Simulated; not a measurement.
# KCl: a single-point run

Aim: a sound single-point run of KCl. The structure is shown as the input types it. The cell is built on a prototype (CsCl type) and needn't be the phase found in nature.

Computed with an electronic-structure code (density functional or hybrid calculation with the settings of its input, plane waves (as first typed), unless a step's input says otherwise).

1 further run of the same task is left out (it didn't finish).

## (1) The structure to begin with

Symmetry: Pm-3m, No. 221, cubic system. The conventional cell has a = 3.771 Å, b = 3.771 Å, c = 3.771 Å, α = 90.00°, β = 90.00°, γ = 90.00°. Around K (site symmetry m-3m) lie 8 Cl at 3.27 Å. Around Cl (site symmetry m-3m) lie 8 K at 3.27 Å.

Coordinates:

```xyz
2
Lattice="3.7712 0.0000 0.0000 0.0000 3.7712 0.0000 0.0000 0.0000 3.7712" Properties=species:S:1:pos:R:3 pbc="T T T"
K     0.0000    0.0000    0.0000
Cl    1.8856    1.8856    1.8856
```

## (2) Running it

input.yaml reads:

```yaml
crystal:
  lattice:
    - [3.7711682906, 0.0, 0.0]
    - [0.0, 3.7711682906, 0.0]
    - [0.0, 0.0, 3.7711682906]
  atoms:
    - { symbol: K, position: [0.0, 0.0, 0.0] }
    - { symbol: Cl, position: [0.5, 0.5, 0.5] }
kpoints:
  mp_grid: { grid: [6, 6, 6] }
hamiltonian:
  xc: pbesol
scf:
  occupations: { method: methfessel_paxton, width: 1.5 }
  n_extra_bands: 4
output:
  forces: true
  stress: true
  eigenvalues: true
```

Launch:

```bash
$ dft run input.yaml --threads 4 --pin off --max-ram 3686MiB --backend cpu --events-out ev --progress --plain --runs-dir out
```

**Question.** How will this run end, and is anything wrong with its input?

The program finished normally, with warnings (smearing energy in gap). Its log warns: «on these k-points the computed levels leave a gap of 4.8354 eV at the electron count, 3.2 widths of the methfessel_paxton smearing (1.5000 eV) ...»

The suspect setting: scf.occupations.method is methfessel_paxton; scf.occupations.width is 1.5. Occupations are smeared over electronvolts, wider than many features of the bands.

To check: delete scf.occupations.width (the default then holds) and set scf.occupations.method to fixed.

Run times: of two timed runs behind this (inputs of 2 atoms), the shorter needed 0.28 s of wall time and the longer 0.3 s, on 4 threads (processor not recorded). Of these: PBEsol single point, 0.28 s. The program was a development build.
